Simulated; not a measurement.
YSi: rattling a relaxed structure

The cell was found from a structure generator's guess, not taken from experiment.

Computed with DFT PBE, scalar-relativistic, plane waves, PAW. Cutoff 420 eV; k points 12×12×6 on the computed 4-atom cell (Γ-centred); Gaussian smearing, width 0.10 eV; no spin polarisation.

The cell below (4 atoms, space group P3m1 (No. 156)) is relaxed within its symmetry.

```xyz
4
Lattice="3.7933 0.0000 0.0000 -1.8967 3.2851 0.0000 0.0000 0.0000 7.8776" Properties=species:S:1:pos:R:3 pbc="T T T"
Y     0.0000    0.0000    0.1259
Y     1.8967    1.0950    5.1095
Si    0.0000    2.1901    2.2118
Si    0.0000    0.0000    3.1173
```

For the test a repeat of it with 8 atoms (edges 3.79, 3.79, 15.76 Å) was strained at random (σ = 1.5 % a component), the atoms were moved at random (σ = 0.10 Å), and all was relaxed again on a coarse 6×6×2 mesh (in the run’s order of axes) with 0.20 eV smearing, with no symmetry imposed.

Q: Is the structure stable against such a distortion?

A: It returns, within 1 meV/atom of the unmoved cell on that mesh and with the same symmetry when read at 0.1 Å. So it is stable against the distortions that fit this cell and that this random move excites. Modes that don't fit the cell aren't tested.

Wall-clock times, where recorded: PBE single point (8 atoms), 14 s; PBE cell relaxation (2 runs, 4 to 8 atoms), 3.1 to 3.5 min each. They ran on one thread of Intel Xeon at 2.5 GHz (Skylake/Cascade Lake). The times give a sense of scale, and aren't a controlled comparison. The hosts were shared with other jobs. The program was a development build.
